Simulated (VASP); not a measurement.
# TaS2 in VASP: single point with PBEsol

Aim: the single point of TaS2 with PBEsol.

Program: VASP 6.6.1. These are calculated values, not measurements. Logs are shortened: lines on timing, memory, paths and dates and some standing lists are left out, and cuts for length are marked.

## Step 1: The structure

The cell holds a slab with vacuum, 3 atoms: a = 3.236 Å, b = 3.236 Å, c = 24.520 Å, α = 90.00°, β = 90.00°, γ = 120.00°.

The cell was built by a generator and needn't be a form met in nature.

## Step 2: Single point, PBEsol

Contents of INCAR:

```
PREC = Accurate
ENCUT = 520
EDIFF = 1E-7
ISMEAR = 0
SIGMA = 0.04
LREAL = False
LASPH = True
NELM = 100
ALGO = Fast
ISIF = 2
LWAVE = False
LCHARG = False
LDIPOL = True
IDIPOL = 3
DIPOL = 0.5 0.5 0.380
GGA = PS
NBANDS = 18
```

Contents of KPOINTS:

```
regular mesh
0
Gamma
  12 12 1
```

Contents of POSCAR:

```
TaS2
1.0
    3.2356011325      0.0000000000      0.0000000000
   -1.6178005663      2.8021127773      0.0000000000
    0.0000000000      0.0000000000     24.5200000000
S Ta
2 1
Direct
    0.6666666667      0.3333333333      0.3157666607
    0.6666666667      0.3333333333      0.4443318284
    0.3333333333      0.6666666667      0.3803559441
```

Potentials or basis: VASP PAW PBE potentials, release 64 (S, Ta_pv).

Run with:

```bash
$ cat potpaw_PBE.64/S/POTCAR potpaw_PBE.64/Ta_pv/POTCAR > POTCAR
$ mpirun -np 1 vasp_std > vasp.out
```

OUTCAR:

```text
PREC = Accurate
   ENCUT = 520
   EDIFF = 1E-7
   ISMEAR = 0
   LREAL = False
   LASPH = True
   NELM = 100
   ISIF = 2
   GGA = PS

 ion  position               nearest neighbor table
   1  0.667  0.333  0.316-   3 2.45   3 2.45   3 2.45
   2  0.667  0.333  0.444-   3 2.44   3 2.44   3 2.44
   3  0.333  0.667  0.380-   2 2.44   2 2.44   2 2.44   1 2.45   1 2.45   1 2.45

  LATTYP: Found a hexagonal cell.
 ALAT       =     3.2356011325
 C/A-ratio  =     7.5781899548

  Lattice vectors:

 A1 = (   3.2356011325,   0.0000000000,   0.0000000000)
 A2 = (  -1.6178005663,   2.8021127773,   0.0000000000)
 A3 = (   0.0000000000,   0.0000000000,  24.5200000000)

Analysis of symmetry for initial positions (statically):
=====================================================================
 Subroutine PRICEL returns:
 Original cell was already a primitive cell.

 Routine SETGRP: Setting up the symmetry group for a
 hexagonal supercell.

 Subroutine GETGRP returns: Found  6 space group operations
 (whereof  6 operations were pure point group operations)
 out of a pool of 24 trial point group operations.

The static configuration has the point symmetry C_3v.

Analysis of symmetry for dynamics (positions and initial velocities):
=====================================================================
 Subroutine PRICEL returns:
 Original cell was already a primitive cell.

 Routine SETGRP: Setting up the symmetry group for a
 hexagonal supercell.

 Subroutine GETGRP returns: Found  6 space group operations
 (whereof  6 operations were pure point group operations)
 out of a pool of 24 trial point group operations.

The dynamic configuration has the point symmetry C_3v.

 Subroutine INISYM returns: Found  6 space group operations
 (whereof  6 operations are pure point group operations),
 and found     1 'primitive' translations

----------------------------------------------------------------------------------------

                                     Primitive cell

  volume of cell :     222.3111

  direct lattice vectors                    reciprocal lattice vectors
     3.235601132  0.000000000  0.000000000     0.309061581  0.178436787  0.000000000
    -1.617800566  2.802112777  0.000000000     0.000000000  0.356873573  0.000000000
     0.000000000  0.000000000 24.520000000     0.000000000  0.000000000  0.040783034

  length of vectors
     3.235601132  3.235601133 24.520000000     0.356873573  0.356873573  0.040783034

  position of ions in fractional coordinates (direct lattice)
     0.666666667  0.333333333  0.315766661
     0.666666667  0.333333333  0.444331828
     0.333333333  0.666666667  0.380355944

  ion indices of the primitive-cell ions
   primitive index   ion index
                 1           1
                 2           2
                 3           3

----------------------------------------------------------------------------------------

 KPOINTS: regular mesh

Automatic generation of k-mesh.
 Grid dimensions read from file:
 generate k-points for:   12   12    1

 Generating k-lattice:

  Cartesian coordinates                     Fractional coordinates (reciprocal lattice)
     0.025755132  0.014869732  0.000000000     0.083333333 -0.000000000  0.000000000
     0.000000000  0.029739464  0.000000000     0.000000000  0.083333333  0.000000000
     0.000000000  0.000000000  0.040783034     0.000000000  0.000000000  1.000000000

  Length of vectors
     0.029739464  0.029739464  0.040783034

  Shift w.r.t. Gamma in fractional coordinates (k-lattice)
     0.000000000  0.000000000  0.000000000

 Subroutine IBZKPT returns following result:
 ===========================================

 Found     19 irreducible k-points:

 Following reciprocal coordinates:
            Coordinates               Weight
  0.000000  0.000000  0.000000      1.000000
  0.083333 -0.000000  0.000000      6.000000
  0.166667 -0.000000  0.000000      6.000000
  0.250000 -0.000000  0.000000      6.000000
  0.333333  0.000000  0.000000      6.000000
  0.416667 -0.000000  0.000000      6.000000
[... 11 lines left out ...]
  0.333333  0.250000  0.000000     12.000000
  0.333333  0.333333  0.000000      2.000000
   k-points           NKPTS =     19   k-points in BZ     NKDIM =     19   number of bands    NBANDS=     18
   number of dos      NEDOS =    301   number of ions     NIONS =      3
   total plane-waves  NPLWV = 110592
   dimension x,y,z NGX =    24 NGY =   24 NGZ =  192
   dimension x,y,z NGXF=    48 NGYF=   48 NGZF=  384
   ions per type =               2   1
   NGX,Y,Z   is equivalent  to a cutoff of  12.33, 12.33, 13.02 a.u.
   NGXF,Y,Z  is equivalent  to a cutoff of  24.66, 24.66, 26.04 a.u.
 SYSTEM =  unknown system
   PREC   = accura    normal or accurate (medium, high low for compatibility)
   ISTART =      0    job   : 0-new  1-cont  2-samecut
   ICHARG =      2    charge: 1-file 2-atom 10-const
   ISPIN  =      1    spin polarized calculation?
   LNONCOLLINEAR =      F non collinear calculations
   LSORBIT =      F    spin-orbit coupling
   LASPH  =      T    aspherical Exc in radial PAW
   ENCUT  =  520.0 eV  38.22 Ry    6.18 a.u.   6.02  6.02 45.59*2*pi/ulx,y,z
   NELM   =    100;   NELMIN=  2; NELMDL= -5     # of ELM steps
   EDIFF  = 0.1E-06   stopping-criterion for ELM
   LREAL  =      F    real-space projection
   EDIFFG = 0.1E-05   stopping-criterion for IOM
   NSW    =      0    number of steps for IOM
   IBRION =     -1    ionic relax: 0-MD 1-quasi-New 2-CG
   NFREE  =      0    steps in history (QN), initial steepest desc. (CG)
   ISIF   =      2    stress and relaxation
   ISYM   =      2    0-nonsym 1-usesym 2-fastsym
   POTIM  = 0.5000    time-step for ionic-motion
   TEBEG  =    0.0;   TEEND  =   0.0 temperature during run
   PSTRESS=    0.0 pullay stress
   NELECT =      23.0000    total number of electrons
   NUPDOWN=      -1.0000    fix difference up-down
   EMIN   =  10.00;   EMAX   =-10.00  energy-range for DOS
   EFERMI =   0.00;   METHOD = LEGACY
   ISMEAR =     0;   SIGMA  =   0.04  broadening in eV -4-tet -1-fermi 0-gaus
   EFERMI_NEDOS =   21; number of points for ismear=-14 and -15
   IALGO  =     68    algorithm
   IMIX   =      4    mixing-type and parameters
     AMIX     =   0.40;   BMIX     =  1.00
     AMIX_MAG =   1.60;   BMIX_MAG =  1.00
  volume/ion in A,a.u.               =      74.10       500.08
  Fermi-wavevector in a.u.,A,eV,Ry     =   0.768535  1.452321  8.036231  0.590646
  Thomas-Fermi vector in A             =   1.869329
   LORBIT       =      0    0 simple, 1 ext, 2 COOP (PROOUT), +10 PAW based schemes
   GGA     = PS    functional components
   LHFCALC =     F    Hartree Fock is set to
   AEXX    =    0.0000 exact exchange contribution
   IVDW    =     0    specifies the selected vdW correction
   LEPSILON=     F    determine dielectric tensor
   LRPA    =     F    only Hartree local field effects (RPA)
 non-spin polarized calculation
 RMM-DIIS sequential band-by-band and
 Gauss-broadening in eV      SIGMA  =   0.04
  energy-cutoff  :      520.00
  volume of cell :      222.31
 maximum number of plane-waves:      6043
   NGX = 13   NGY = 13   NGZ = 91

 dipolmoment           0.000000      0.000000      0.000122 electrons x Angstroem

 number of electron      23.0000006 magnetization

 dipolmoment           0.000000      0.000000     -0.001814 electrons x Angstroem

 Free energy of the ion-electron system (eV)
  ---------------------------------------------------
  ext. energy  EPLUGINS =         0.00000000
  ---------------------------------------------------
  free energy    TOTEN  =       -24.55997218 eV

  energy without entropy =      -24.55800031  energy(sigma->0) =      -24.55898624

 E-fermi :  -3.2223     XC(G=0):  -3.0885

 val. band max:       -3.2466622764   @ k =   0.2500  -0.0000   0.0000
 cond. band min:      -3.0878113338   @ k =   0.3333   0.1667   0.0000
 fundamental gap:      0.1588509426
 Fermi energy:        -3.2222956679

 k-point     1 :       0.0000    0.0000    0.0000
  band No.  band energies     occupation
      1     -37.4550      2.00000
      2     -37.2665      2.00000
      3     -37.2665      2.00000
      4     -17.4042      2.00000
      5     -15.7774      2.00000
      6      -9.0272      2.00000
[... 10 lines left out ...]
     17       1.9060      0.00000
     18       2.5183      0.00000

 k-point     2 :       0.0833   -0.0000    0.0000
  band No.  band energies     occupation
      1     -37.4495      2.00000
      2     -37.2951      2.00000
      3     -37.2730      2.00000
      4     -17.2922      2.00000
      5     -15.7420      2.00000
      6      -8.8922      2.00000
[... 10 lines left out ...]
     17       2.3214      0.00000
     18       2.6315      0.00000

 k-point     3 :       0.1667   -0.0000    0.0000
  band No.  band energies     occupation
      1     -37.4346      2.00000
      2     -37.3725      2.00000
      3     -37.2906      2.00000
      4     -16.9747      2.00000
      5     -15.6417      2.00000
      6      -8.5266      2.00000
[... 10 lines left out ...]
     17       2.8960      0.00000
     18       3.0079      0.00000

 k-point     4 :       0.2500   -0.0000    0.0000
  band No.  band energies     occupation
      1     -37.4763      2.00000
      2     -37.4141      2.00000
      3     -37.3145      2.00000
      4     -16.5077      2.00000
      5     -15.4949      2.00000
      6      -8.1447      2.00000
[... 10 lines left out ...]
     17       3.4565      0.00000
     18       3.6078      0.00000

 k-point     5 :       0.3333    0.0000    0.0000
  band No.  band energies     occupation
      1     -37.5781      2.00000
      2     -37.3936      2.00000
      3     -37.3384      2.00000
      4     -15.9868      2.00000
      5     -15.3345      2.00000
      6      -8.4352      2.00000
[... 10 lines left out ...]
     17       3.7650      0.00000
     18       4.2768      0.00000

 k-point     6 :       0.4167   -0.0000    0.0000
  band No.  band energies     occupation
      1     -37.6514      2.00000
      2     -37.3785      2.00000
      3     -37.3557      2.00000
      4     -15.5552      2.00000
      5     -15.2059      2.00000
      6      -8.9362      2.00000
[... 10 lines left out ...]
     17       3.0761      0.00000
     18       4.6883      0.00000

 k-point     7 :       0.5000   -0.0000    0.0000
  band No.  band energies     occupation
      1     -37.6780      2.00000
      2     -37.3730      2.00000
      3     -37.3621      2.00000
      4     -15.3828      2.00000
      5     -15.1553      2.00000
      6      -9.1387      2.00000
[... 10 lines left out ...]
     17       2.4691      0.00000
     18       4.8744      0.00000

 k-point     8 :       0.0833    0.0833    0.0000
  band No.  band energies     occupation
      1     -37.4393      2.00000
      2     -37.3466      2.00000
      3     -37.2865      2.00000
      4     -17.0772      2.00000
      5     -15.6740      2.00000
      6      -8.6386      2.00000
[... 10 lines left out ...]
     17       2.7654      0.00000
     18       2.8818      0.00000
[... 124 lines left out ...]
     17       4.4031      0.00000
     18       4.7358      0.00000

 k-point    15 :       0.3333    0.1667    0.0000
  band No.  band energies     occupation
      1     -37.6269      2.00000
      2     -37.4157      2.00000
      3     -37.3730      2.00000
      4     -15.3999      2.00000
      5     -15.1374      2.00000
      6      -8.6054      2.00000
[... 10 lines left out ...]
     17       3.5945      0.00000
     18       5.2582      0.00000

 k-point    16 :       0.4167    0.1667    0.0000
  band No.  band energies     occupation
      1     -37.6446      2.00000
      2     -37.4269      2.00000
      3     -37.3682      2.00000
      4     -15.2493      2.00000
      5     -15.0875      2.00000
      6      -8.7341      2.00000
[... 10 lines left out ...]
     17       3.0327      0.00000
     18       5.7461      0.00000

 k-point    17 :       0.2500    0.2500    0.0000
  band No.  band energies     occupation
      1     -37.6027      2.00000
      2     -37.4408      2.00000
      3     -37.3730      2.00000
      4     -15.4055      2.00000
      5     -15.1314      2.00000
      6      -8.3521      2.00000
[... 10 lines left out ...]
     17       4.1616      0.00000
     18       5.1448      0.00000

 k-point    18 :       0.3333    0.2500    0.0000
  band No.  band energies     occupation
      1     -37.6076      2.00000
      2     -37.4820      2.00000
      3     -37.3655      2.00000
      4     -15.1728      2.00000
      5     -15.0454      2.00000
      6      -8.3209      2.00000
[... 10 lines left out ...]
     17       3.6971      0.00000
     18       4.9933      0.00000

 k-point    19 :       0.3333    0.3333    0.0000
  band No.  band energies     occupation
      1     -37.5763      2.00000
      2     -37.5305      2.00000
      3     -37.3627      2.00000
      4     -15.0909      2.00000
      5     -15.0059      2.00000
      6      -8.3736      2.00000
[... 10 lines left out ...]
     17       3.9661      0.00000
     18       4.4122      0.00000

------------------------ aborting loop because EDIFF is reached ----------------------------------------

 vacuum level on the upper side and lower side of the slab       (xc-potential included)        -0.089        -0.050

  FORCE on cell =-STRESS in cart. coord.  units (eV):
  Direction    XX          YY          ZZ          XY          YZ          ZX
  --------------------------------------------------------------------------------------
  -------------------------------------------------------------------------------------
  Total        1.9434545      1.9434545      0.1217922     -0.0000000      0.0000000      0.0000000
  in kB       14.0063158     14.0063158      0.8777466     -0.0000000      0.0000000      0.0000000
  external PRESSURE =       9.6301261 kB  Pullay stress =       0.0000000 kB

 VOLUME and BASIS-vectors are now :
 -----------------------------------------------------------------------------
  energy-cutoff  :      520.00
  volume of cell :      222.31
      direct lattice vectors                 reciprocal lattice vectors
     3.235601132  0.000000000  0.000000000     0.309061581  0.178436787  0.000000000
    -1.617800566  2.802112777  0.000000000     0.000000000  0.356873573  0.000000000
     0.000000000  0.000000000 24.520000000     0.000000000  0.000000000  0.040783034

 POSITION                                       TOTAL-FORCE (eV/Angst)
 -----------------------------------------------------------------------------------
      1.61780      0.93404      7.74260         0.000000     -0.000000      0.050107
      1.61780      0.93404     10.89502         0.000000     -0.000000      0.142307
     -0.00000      1.86808      9.32633        -0.000000      0.000000     -0.192414
 -----------------------------------------------------------------------------------
    total drift:                               -0.000000      0.000000     -0.000070

  FREE ENERGIE OF THE ION-ELECTRON SYSTEM (eV)
  ---------------------------------------------------
  free  energy   TOTEN  =       -24.5599721807 eV

  energy  without entropy=      -24.5580003081  energy(sigma->0) =      -24.55898624

 vacuum level on the upper side and lower side of the slab         2.619         2.656
```

It took 1.9 min on 1 thread of Intel Xeon Platinum 8175M at 2.50GHz (Skylake/Cascade Lake), shared host; peak memory 0.35 GiB.

What came out:

```
Free energy            : -24.5600 eV
Largest force          : 0.192 eV/Å
Band gap on the k mesh : none (metal or under the smearing width)
```

Forces on the atoms (eV/Å):
```
S    0.000  0.000  0.050
S    0.000  0.000  0.142
Ta   0.000  0.000 -0.192
```

Caveat: the PAW data sets were made with another functional, which shifts forces and pressure a little.
